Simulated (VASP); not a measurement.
The system is TiSnS4.

```
CELL_PARAMETERS angstrom
3.60951 0.00000 0.00000
0.00000 3.60951 0.00000
0.00000 0.00000 8.78295
ATOMIC_POSITIONS crystal
Ti 0.00000 0.00000 0.00000
Sn 0.50000 0.50000 0.50000
S 0.50000 0.50000 0.16446
S 0.00000 0.00000 0.66545
S 0.00000 0.00000 0.33455
S 0.50000 0.50000 0.83554
```

The cell was built by a generator and needn't be a form met in nature.

```yaml
Program: VASP 6.6.1
Task: relaxation of cell and atoms
Functional: PBE
Potentials_or_basis: VASP PAW PBE potentials, release 64 (Ti_sv, Sn_d, S)
Cutoff: 520 eV
k_mesh: 4 × 4 × 2
Occupations: gaussian, width 0.15 eV
Spin: no spin polarisation
```

At the start: pressure -7.9 GPa; volume 19.07 Å³/atom.

Q: Where does the relaxation end?

A: Over 13 steps the energy falls by 192.1 meV/atom and the volume is 17.73 Å³/atom (-7.0 %); space group P4/mmm (No. 123, to 0.05 Å).

Step by step:
| step | energy change (eV) | largest force (eV/Å) | pressure (GPa) | volume (Å³) |
| --- | --- | --- | --- | --- |
| 1 | 0.0000 | 1.9540 | -7.90 | 114.43 |
| 2 | -0.6062 | 1.3690 | 3.50 | 99.55 |
| 3 | -0.6064 | 1.3655 | 3.65 | 99.38 |
| 4 | -0.9036 | 0.5754 | 3.19 | 100.28 |
| 5 | -1.0534 | 0.2544 | 3.79 | 101.32 |
| 6 | -1.0677 | 0.1304 | 4.22 | 101.71 |
| 7 | -1.1066 | 0.2608 | -3.25 | 110.97 |
| 8 | -1.1392 | 0.2001 | -0.26 | 107.15 |
| 9 | -1.1485 | 0.1677 | -0.01 | 107.22 |
| 10 | -1.1489 | 0.1329 | -0.30 | 107.22 |
| 11 | -1.1511 | 0.1293 | 0.30 | 106.60 |
| 12 | -1.1512 | 0.1220 | 0.66 | 106.32 |
| 13 | -1.1524 | 0.0493 | 0.36 | 106.40 |

Final structure:
```
Ti Sn S
1.0
     3.46783    0.00000    0.00000
     0.00000    3.46783    0.00000
     0.00000    0.00000    8.84760
Ti Sn S
1 1 4
Direct
  0.00000 0.00000 0.00000
  0.50000 0.50000 0.50000
  0.50000 0.50000 0.12142
  0.00000 0.00000 0.67971
  0.00000 0.00000 0.32029
  0.50000 0.50000 0.87858
```

Caveat: the k mesh is coarse (spacing up to 0.44 Å⁻¹), so the values aren't converged.

Timing: the PBE cell relaxation behind this (6 atoms in its input) took 3.8 min on one MPI rank of Intel Xeon Platinum 8259CL (Skylake/Cascade Lake). The command was `mpirun -np 1 vasp_std > vasp.out`. The host was shared, so the time is rough.
